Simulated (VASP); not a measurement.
# As (P4/mbm) in VASP: further runs

One crystal, As, is run at these levels: PBE; tasks: relaxation of cell and atoms, single point.

All numbers are computed with VASP 6.6.1; they aren't measurements. Logs are shortened: lines on timing, memory, paths and dates and some standing lists are left out, and cuts for length are marked.

### Step 1. Starting point

The structure is tetragonal, space group P4/mbm (No. 127). Conventional cell: a = 6.473 Å, b = 6.473 Å, c = 2.374 Å, α = 90.00°, β = 90.00°, γ = 90.00°. As (site symmetry m2m) has 4 As at 2.37 to 2.38 Å as nearest neighbours. Around As (site symmetry 4/m) lie 6 As at 2.37 to 2.38 Å.

The cell was built by a generator and needn't be a form met in nature.

### Step 2. Relaxation of cell and atoms, PBE

File INCAR:

```
SYSTEM = As
  ALGO = Normal
  EDIFF = 1E-6
  EDIFFG = -0.04
  ENCUT = 600
  GGA = PE
  IBRION = 2
  ISIF = 3
  ISMEAR = 0
  LASPH = .True.
  LCHARG = .False.
  LREAL = .False.
  LWAVE = .False.
  NELM = 100
  NSW = 90
  PREC = Accurate
  SIGMA = 0.1
```

File KPOINTS:

```
k-points
0
Gamma
  4 4 8
  0 0 0
```

File POSCAR:

```
As
1.0
    6.4732979100      0.0000000000      0.0000000000
    0.0000000000      6.4732979100      0.0000000000
    0.0000000000      0.0000000000      2.3736579700
As
6
Direct
    0.1767953900      0.3232046100      0.0000000000
    0.3232046100      0.8232046100      0.0000000000
    0.8232046100      0.6767953900      0.0000000000
    0.6767953900      0.1767953900      0.0000000000
    0.0000000000      0.0000000000      0.0000000000
    0.5000000000      0.5000000000      0.0000000000
```

Potentials or basis: VASP PAW PBE potentials, release 64 (As).

Started as:

```sh
> cat potpaw_PBE.64/As/POTCAR > POTCAR
> mpirun -np 1 vasp_std > vasp.out
```

OUTCAR:

```text
SYSTEM = As
   EDIFF = 1E-6
   EDIFFG = -0.04
   ENCUT = 600
   GGA = PE
   IBRION = 2
   ISIF = 3
   ISMEAR = 0
   LASPH = .True.
   LREAL = .False.
   NELM = 100
   NSW = 90
   PREC = Accurate

 ion  position               nearest neighbor table
   1  0.177  0.323  0.000-   5 2.38   6 2.38
   2  0.323  0.823  0.000-   5 2.38   6 2.38
   3  0.823  0.677  0.000-   5 2.38   6 2.38
   4  0.677  0.177  0.000-   5 2.38   6 2.38
   5  0.000  0.000  0.000-   1 2.38   2 2.38   3 2.38   4 2.38
   6  0.500  0.500  0.000-   1 2.38   2 2.38   3 2.38   4 2.38

  LATTYP: Found a simple tetragonal cell.
 ALAT       =     6.4732979100
 C/A-ratio  =     0.3666844942

  Lattice vectors:

 A1 = (   6.4732979100,   0.0000000000,   0.0000000000)
 A2 = (   0.0000000000,   6.4732979100,   0.0000000000)
 A3 = (   0.0000000000,   0.0000000000,   2.3736579700)

Analysis of symmetry for initial positions (statically):
=====================================================================
 Subroutine PRICEL returns:
 Original cell was already a primitive cell.

 Routine SETGRP: Setting up the symmetry group for a
 simple tetragonal supercell.

 Subroutine GETGRP returns: Found 16 space group operations
 (whereof  8 operations were pure point group operations)
 out of a pool of 16 trial point group operations.

The static configuration has the point symmetry C_4h.
 The point group associated with its full space group is D_4h.

Analysis of symmetry for dynamics (positions and initial velocities):
=====================================================================
 Subroutine PRICEL returns:
 Original cell was already a primitive cell.

 Routine SETGRP: Setting up the symmetry group for a
 simple tetragonal supercell.

 Subroutine GETGRP returns: Found 16 space group operations
 (whereof  8 operations were pure point group operations)
 out of a pool of 16 trial point group operations.

The dynamic configuration has the point symmetry C_4h.
 The point group associated with its full space group is D_4h.

 Subroutine INISYM returns: Found 16 space group operations
 (whereof  8 operations are pure point group operations),
 and found     1 'primitive' translations

----------------------------------------------------------------------------------------

                                     Primitive cell

  volume of cell :      99.4648

  direct lattice vectors                    reciprocal lattice vectors
     6.473297910  0.000000000  0.000000000     0.154480763  0.000000000  0.000000000
     0.000000000  6.473297910  0.000000000     0.000000000  0.154480763  0.000000000
     0.000000000  0.000000000  2.373657970     0.000000000  0.000000000  0.421290688

  length of vectors
     6.473297910  6.473297910  2.373657970     0.154480763  0.154480763  0.421290688

  position of ions in fractional coordinates (direct lattice)
     0.176795390  0.323204610  0.000000000
     0.323204610  0.823204610  0.000000000
     0.823204610  0.676795390  0.000000000
     0.676795390  0.176795390  0.000000000
     0.000000000  0.000000000  0.000000000
     0.500000000  0.500000000  0.000000000

  ion indices of the primitive-cell ions
   primitive index   ion index
                 1           1
                 2           2
                 3           3
                 4           4
                 5           5
                 6           6

----------------------------------------------------------------------------------------

 KPOINTS: k-points

Automatic generation of k-mesh.
 Grid dimensions read from file:
 generate k-points for:    4    4    8

 Generating k-lattice:

  Cartesian coordinates                     Fractional coordinates (reciprocal lattice)
     0.038620191  0.000000000  0.000000000     0.250000000  0.000000000  0.000000000
     0.000000000  0.038620191  0.000000000     0.000000000  0.250000000  0.000000000
     0.000000000  0.000000000  0.052661336     0.000000000  0.000000000  0.125000000

  Length of vectors
     0.038620191  0.038620191  0.052661336

  Shift w.r.t. Gamma in fractional coordinates (k-lattice)
     0.000000000  0.000000000  0.000000000

 Subroutine IBZKPT returns following result:
 ===========================================

 Found     30 irreducible k-points:

 Following reciprocal coordinates:
            Coordinates               Weight
  0.000000  0.000000  0.000000      1.000000
  0.250000  0.000000  0.000000      4.000000
  0.500000  0.000000  0.000000      2.000000
  0.250000  0.250000  0.000000      4.000000
  0.500000  0.250000  0.000000      4.000000
  0.500000  0.500000  0.000000      1.000000
[... 16 lines left out ...]
  0.500000  0.250000  0.375000      8.000000
  0.500000  0.500000  0.375000      2.000000
 [... further k-points ...]
   k-points           NKPTS =     30   k-points in BZ     NKDIM =     30   number of bands    NBANDS=     19
   number of dos      NEDOS =    301   number of ions     NIONS =      6
   total plane-waves  NPLWV =  58320
   dimension x,y,z NGX =    54 NGY =   54 NGZ =   20
   dimension x,y,z NGXF=   108 NGYF=  108 NGZF=   40
   ions per type =               6
   NGX,Y,Z   is equivalent  to a cutoff of  13.87, 13.87, 14.01 a.u.
   NGXF,Y,Z  is equivalent  to a cutoff of  27.74, 27.74, 28.02 a.u.
 SYSTEM =  As
   PREC   = accura    normal or accurate (medium, high low for compatibility)
   ISTART =      0    job   : 0-new  1-cont  2-samecut
   ICHARG =      2    charge: 1-file 2-atom 10-const
   ISPIN  =      1    spin polarized calculation?
   LNONCOLLINEAR =      F non collinear calculations
   LSORBIT =      F    spin-orbit coupling
   LASPH  =      T    aspherical Exc in radial PAW
   ENCUT  =  600.0 eV  44.10 Ry    6.64 a.u.  12.93 12.93  4.74*2*pi/ulx,y,z
   NELM   =    100;   NELMIN=  2; NELMDL= -5     # of ELM steps
   EDIFF  = 0.1E-05   stopping-criterion for ELM
   LREAL  =      F    real-space projection
   EDIFFG = -.4E-01   stopping-criterion for IOM
   NSW    =     90    number of steps for IOM
   IBRION =      2    ionic relax: 0-MD 1-quasi-New 2-CG
   NFREE  =      1    steps in history (QN), initial steepest desc. (CG)
   ISIF   =      3    stress and relaxation
   ISYM   =      2    0-nonsym 1-usesym 2-fastsym
   POTIM  = 0.5000    time-step for ionic-motion
   TEBEG  =    0.0;   TEEND  =   0.0 temperature during run
   PSTRESS=    0.0 pullay stress
   NELECT =      30.0000    total number of electrons
   NUPDOWN=      -1.0000    fix difference up-down
   EMIN   =  10.00;   EMAX   =-10.00  energy-range for DOS
   EFERMI =   0.00;   METHOD = LEGACY
   ISMEAR =     0;   SIGMA  =   0.10  broadening in eV -4-tet -1-fermi 0-gaus
   EFERMI_NEDOS =   21; number of points for ismear=-14 and -15
   IALGO  =     38    algorithm
   IMIX   =      4    mixing-type and parameters
     AMIX     =   0.40;   BMIX     =  1.00
     AMIX_MAG =   1.60;   BMIX_MAG =  1.00
  volume/ion in A,a.u.               =      16.58       111.87
  Fermi-wavevector in a.u.,A,eV,Ry     =   1.097890  2.074711 16.399950  1.205362
  Thomas-Fermi vector in A             =   2.234258
   LORBIT       =      0    0 simple, 1 ext, 2 COOP (PROOUT), +10 PAW based schemes
   GGA     = PE    functional components
   LHFCALC =     F    Hartree Fock is set to
   AEXX    =    0.0000 exact exchange contribution
   IVDW    =     0    specifies the selected vdW correction
   LEPSILON=     F    determine dielectric tensor
   LRPA    =     F    only Hartree local field effects (RPA)
 conjugate gradient relaxation of ions
 non-spin polarized calculation
 Gauss-broadening in eV      SIGMA  =   0.10
  energy-cutoff  :      600.00
  volume of cell :       99.46
 maximum number of plane-waves:      3342
 NGX is ok and might be reduce to    54
   NGX = 25   NGY = 25   NGZ =  9

--------------------------------------- Ionic step        1  -------------------------------------------

 number of electron      30.0000004 magnetization

 Free energy of the ion-electron system (eV)
  ---------------------------------------------------
  ext. energy  EPLUGINS =         0.00000000
  ---------------------------------------------------
  free energy    TOTEN  =       -22.19885466 eV

  energy without entropy =      -22.19255961  energy(sigma->0) =      -22.19570713

 E-fermi :   7.9832     XC(G=0): -11.1150

 val. band max:        7.9513924508   @ k =   0.5000   0.5000   0.0000
 cond. band min:       8.0409404169   @ k =   0.5000   0.5000   0.2500
 fundamental gap:      0.0895479661
 Fermi energy:         7.9832197271

 k-point     1 :       0.0000    0.0000    0.0000
  band No.  band energies     occupation
      1      -9.5771      2.00000
      2      -7.5522      2.00000
      3      -6.3665      2.00000
      4      -6.3665      2.00000
      5      -5.2678      2.00000
      6      -2.3435      2.00000
[... 1157 lines left out ...]
      5      -1.7390      2.00000
      6      -1.7390      2.00000
[... 11 lines left out ...]
     18       4.6963      2.00000
     19       9.0864      0.00000

 [... further k-points ...]

[... ionic steps 4 to 18 ...]

--------------------------------------- Ionic step       19  -------------------------------------------

 number of electron      29.9999996 magnetization

------------------------ aborting loop because EDIFF is reached ----------------------------------------

  FORCE on cell =-STRESS in cart. coord.  units (eV):
  Direction    XX          YY          ZZ          XY          YZ          ZX
  --------------------------------------------------------------------------------------
  -------------------------------------------------------------------------------------
  Total       -0.2018885     -0.2018885      0.2673548      0.0000000      0.0000000      0.0000000
  in kB       -2.4337939     -2.4337939      3.2230004      0.0000000      0.0000000      0.0000000
  external PRESSURE =      -0.5481958 kB  Pullay stress =       0.0000000 kB
[... 65 lines left out ...]
  energy  without entropy=      -27.1801819285  energy(sigma->0) =      -27.18748514

--------------------------------------- Ionic step       21  -------------------------------------------

 number of electron      29.9999997 magnetization

 Free energy of the ion-electron system (eV)
  ---------------------------------------------------
  ext. energy  EPLUGINS =         0.00000000
  ---------------------------------------------------
  free energy    TOTEN  =       -27.19532264 eV

  energy without entropy =      -27.18090363  energy(sigma->0) =      -27.18811314

 E-fermi :   4.8562     XC(G=0):  -9.8474

 val. band max:        4.8514341194   @ k =   0.2500   0.0000   0.3750
 cond. band min:       4.8657185571   @ k =   0.2500   0.0000   0.3750
 fundamental gap:      0.0142844377
 Fermi energy:         4.8561884244

 k-point     1 :       0.0000    0.0000    0.0000
  band No.  band energies     occupation
      1      -9.5661      2.00000
      2      -7.9305      2.00000
      3      -7.4508      2.00000
      4      -6.3042      2.00000
      5      -6.3042      2.00000
      6      -5.6643      2.00000
[... 552 lines left out ...]
  FREE ENERGIE OF THE ION-ELECTRON SYSTEM (eV)
  ---------------------------------------------------
  free  energy   TOTEN  =       -27.1953226441 eV

  energy  without entropy=      -27.1809036316  energy(sigma->0) =      -27.18811314

 reached required accuracy - stopping structural energy minimisation
```

Wall time 11 min (1 thread of AMD EPYC 7R43 (Zen 3), shared host); peak memory 0.22 GiB.

Results:

* Free energy: -27.1953 eV
* Relaxed volume: 22.12 Å³/atom
* Relaxed cell: a = 6.900 Å, b = 6.900 Å, c = 2.788 Å, α = 90.00°, β = 90.00°, γ = 90.00°
* Space group after relaxing (to 0.05 Å): P4/mbm (No. 127)
* Energy gained by relaxing: 832.7 meV/atom
* Ionic steps: 21
* Pressure after relaxing: 0.0 GPa
* Largest force after relaxing: 0.009 eV/Å
* Band gap on the k mesh: none (metal or under the smearing width)

Forces in eV/Å, atoms in the order of the input:
```
As   0.007 -0.007  0.000
As  -0.007 -0.007  0.000
As  -0.007  0.007  0.000
As   0.007  0.007  0.000
As   0.000  0.000  0.000
As   0.000  0.000  0.000
```

Step by step:
| step | energy change (eV) | largest force (eV/Å) | pressure (GPa) | volume (Å³) |
| --- | --- | --- | --- | --- |
| 1 | 0.0000 | 1.5176 | 43.16 | 99.46 |
| 2 | -1.9767 | 0.1973 | -10.13 | 178.29 |
| 3 | -3.7746 | 0.5660 | -0.38 | 135.79 |
| 4 | -3.7759 | 0.5786 | 0.03 | 134.99 |
| 5 | -3.7750 | 0.5910 | 0.44 | 134.21 |
| 6 | -3.8662 | 0.4220 | -0.04 | 135.19 |
| 7 | -3.8733 | 0.3620 | -0.09 | 135.54 |
| 8 | -3.9175 | 0.3850 | -0.48 | 135.62 |
| 9 | -4.0570 | 0.4215 | -1.53 | 135.85 |
| 10 | -4.5048 | 0.8282 | -2.41 | 136.22 |
| 11 | -4.2955 | 3.1139 | 2.40 | 136.67 |
| 12 | -4.7542 | 0.6580 | -2.71 | 136.36 |
| 13 | -4.9735 | 0.1265 | -1.50 | 136.55 |
| 14 | -4.9738 | 0.0594 | -1.75 | 136.52 |
| 15 | -4.7979 | 1.1096 | 4.25 | 128.01 |
| 16 | -4.9898 | 0.1283 | -0.61 | 134.49 |
| 17 | -4.9898 | 0.1343 | -0.58 | 134.44 |
| 18 | -4.9959 | 0.0042 | 0.03 | 132.66 |
| 19 | -4.9960 | 0.0150 | -0.05 | 132.90 |
| 20 | -4.9959 | 0.0027 | 0.15 | 132.52 |
| 21 | -4.9965 | 0.0094 | 0.04 | 132.72 |

Final structure:
```cif
data_structure
_symmetry_space_group_name_H-M 'P 1'
_symmetry_Int_Tables_number 1
_cell_length_a 6.9001
_cell_length_b 6.9001
_cell_length_c 2.7876
_cell_angle_alpha 90.000
_cell_angle_beta 90.000
_cell_angle_gamma 90.000
_cell_volume 132.72
loop_
_atom_site_label
_atom_site_type_symbol
_atom_site_fract_x
_atom_site_fract_y
_atom_site_fract_z
_atom_site_occupancy
As1 As 0.12758 0.37242 0.00000 1
As2 As 0.37242 0.87242 0.00000 1
As3 As 0.87242 0.62758 0.00000 1
As4 As 0.62758 0.12758 0.00000 1
As5 As 0.00000 0.00000 0.00000 1
As6 As 0.50000 0.50000 0.00000 1
```

Levels at points of the mesh, in eV from the Fermi level:
```tsv
k point	band 12	band 13	band 14	band 15	band 16	band 17	band 18	band 19
(0.00, 0.00, 0.00)	-1.13	-0.89	0.58	2.16	2.16	3.19	3.19	3.61
(0.50, 0.00, 0.00)	-2.45	0.72	0.72	1.51	1.51	3.96	3.96	4.14
(0.50, 0.50, 0.00)	-2.53	0.75	0.75	1.42	1.42	4.69	5.01	5.01
(0.00, 0.00, 0.50)	-3.40	-3.40	-2.90	-2.16	-0.20	1.24	1.37	1.37
(0.50, 0.00, 0.50)	-3.00	-2.71	-2.71	-1.57	-1.57	-0.10	-0.10	3.22
(0.50, 0.50, 0.50)	-2.86	-2.65	-2.65	-2.16	-2.16	0.03	0.03	3.88
```

Caveat: the volume moved by over 15 % at a fixed basis, so the end points are rough.

### Step 3. Single point, PBE

File INCAR:

```
  ALGO = Fast
  EDIFF = 1E-7
  ENCUT = 520
  GGA = PE
  ISIF = 2
  ISMEAR = 0
  LASPH = T
  LCHARG = F
  LREAL = F
  LWAVE = F
  NBANDS = 24
  NELM = 100
  PREC = Accurate
  SIGMA = 0.1
```

File KPOINTS:

```
k-points
0
Gamma
  4 4 8
```

POSCAR is that of step 2.

Potentials or basis: VASP PAW PBE potentials, release 64 (As).

Started as:

```sh
> cat potpaw_PBE.64/As/POTCAR > POTCAR
> mpirun -np 1 vasp_std > vasp.out
```

It took 51 s on 1 thread of AMD EPYC 7R43 (Zen 3), shared host; peak memory 0.18 GiB.

The run converged. Its results:

| Quantity | Value |
| --- | --- |
| Free energy | -22.1982 eV |
| Pressure | 43.2 GPa |
| Largest force | 1.518 eV/Å |
| Band gap on the k mesh | none (metal or under the smearing width) |

Forces in eV/Å, atoms in the order of the input:
```
As  -1.073  1.073  0.000
As   1.073  1.073  0.000
As   1.073 -1.073  0.000
As  -1.073 -1.073  0.000
As   0.000  0.000  0.000
As   0.000  0.000  0.000
```

Stress tensor (GPa, compression positive):
```
37.26  0.00  0.00
 0.00 37.26  0.00
 0.00  0.00 54.98
```

Levels at points of the mesh, in eV from the Fermi level:
| k point | band 11 | band 12 | band 13 | band 14 | band 15 | band 16 | band 17 | band 18 | band 19 | band 20 |
| --- | --- | --- | --- | --- | --- | --- | --- | --- | --- | --- |
| (0.00, 0.00, 0.00) | -2.39 | -2.39 | -1.59 | 0.27 | 0.49 | 0.49 | 4.54 | 4.54 | 4.57 | 5.99 |
| (0.50, 0.00, 0.00) | -4.11 | -4.11 | -0.85 | -0.85 | 2.00 | 2.00 | 4.36 | 4.36 | 6.21 | 6.21 |
| (0.50, 0.50, 0.00) | -3.17 | -3.17 | -1.07 | -1.07 | -0.03 | -0.03 | 6.69 | 6.69 | 7.56 | 7.56 |
| (0.00, 0.00, 0.50) | -4.41 | -4.41 | -3.97 | -3.72 | -1.68 | 1.62 | 2.33 | 2.33 | 2.39 | 2.39 |
| (0.50, 0.00, 0.50) | -4.79 | -4.79 | -2.33 | -2.33 | -0.18 | -0.18 | 0.43 | 0.43 | 3.27 | 3.27 |
| (0.50, 0.50, 0.50) | -4.20 | -4.20 | -4.04 | -4.04 | -0.42 | -0.42 | 1.66 | 1.66 | 3.10 | 3.10 |

Caveat: the pressure on the cell as given is tens of GPa; forces of over 1 eV/Å show positions far from the minimum, so gaps and moduli don't describe the material at rest.

### Step 4. Single point, PBE

This run uses another cell than the first one, of 22.11 Å³/atom, 1.334 times its volume.

File INCAR:

```
SYSTEM = As
ALGO = Fast ; EDIFF = 1E-7
ENCUT = 520 ; GGA = PE
ISIF = 2 ; ISMEAR = 0
LASPH = .True. ; LCHARG = .True.
LELF = .True. ; LREAL = .False.
LVHAR = .True. ; LWAVE = .False.
NBANDS = 24 ; NELM = 100
PREC = Accurate ; SIGMA = 0.1
```

File KPOINTS:

```
k-points
0
Gamma
  6 6 14
  0 0 0
```

File POSCAR:

```
As
1.0
    6.9212343898      0.0000000000      0.0000000000
    0.0000000000      6.9212343898      0.0000000000
    0.0000000000      0.0000000000      2.7689149325
As
6
Direct
    0.1279865899      0.3720134101      0.0000000000
    0.3720134101      0.8720134101      0.0000000000
    0.8720134101      0.6279865899      0.0000000000
    0.6279865899      0.1279865899      0.0000000000
    0.0000000000      0.0000000000      0.0000000000
    0.5000000000      0.5000000000      0.0000000000
```

Started as:

```sh
> cat potpaw_PBE.64/As/POTCAR > POTCAR
> mpirun -np 1 vasp_std > vasp.out
```

Run time: 4.1 min. Hardware: 1 thread of Intel Xeon Platinum 8488C (Sapphire Rapids), shared host; peak memory 0.36 GiB.

Results (log left out):

- Free energy: -27.0395 eV
- Pressure: 0.2 GPa
- Largest force: 0.023 eV/Å
- Band gap on the k mesh: none (metal or under the smearing width)

Forces in eV/Å, atoms in the order of the input:
```
As   0.016 -0.016  0.000
As  -0.016 -0.016  0.000
As  -0.016  0.016  0.000
As   0.016  0.016  0.000
As   0.000  0.000  0.000
As   0.000  0.000  0.000
```

Levels at points of the mesh, in eV from the Fermi level:
| k point | band 12 | band 13 | band 14 | band 15 | band 16 | band 17 | band 18 | band 19 |
| --- | --- | --- | --- | --- | --- | --- | --- | --- |
| (0.00, 0.00, 0.00) | -1.36 | -1.08 | 0.34 | 1.97 | 1.97 | 2.95 | 2.95 | 3.65 |
| (0.50, 0.00, 0.00) | -2.64 | 0.51 | 0.51 | 1.31 | 1.31 | 3.71 | 3.71 | 4.18 |
| (0.50, 0.50, 0.00) | -2.69 | 0.52 | 0.52 | 1.19 | 1.19 | 4.66 | 4.66 | 4.69 |
| (0.00, 0.00, 0.50) | -3.47 | -3.47 | -3.17 | -2.23 | -0.30 | 1.14 | 1.23 | 1.23 |
| (0.50, 0.00, 0.50) | -3.07 | -2.98 | -2.98 | -1.66 | -1.66 | -0.21 | -0.21 | 3.09 |
| (0.50, 0.50, 0.50) | -2.91 | -2.73 | -2.73 | -2.44 | -2.44 | -0.04 | -0.04 | 3.01 |

### Step 5. The runs side by side

| task | cell | k mesh | cutoff (eV) | gap on the mesh (eV) | pressure (GPa) | largest force (eV/Å) |
| --- | --- | --- | --- | --- | --- | --- |
| relaxation of cell and atoms | relaxed | 4 × 4 × 8 | 600 | none | 0.0 | 0.01 |
| single point | P4/mbm, 16.58 Å³/atom | 4 × 4 × 8 | 520 | none | 43.2 | 1.52 |
| single point | P4/mbm, 22.11 Å³/atom | 6 × 6 × 14 | 520 | none | 0.2 | 0.02 |

Alike in all rows: level PBE; potentials or basis VASP PAW PBE potentials, release 64 (As); no spin polarisation; smearing gaussian 0.1 eV.

Caveats: the volume moved by over 15 % at a fixed basis, so the end points are rough (some runs); the pressure on the cell as given is tens of GPa (some runs); forces of over 1 eV/Å show positions far from the minimum, so gaps and moduli don't describe the material at rest (some runs).

Total energies depend on the potentials used, so only differences within one code and one set of settings carry meaning.
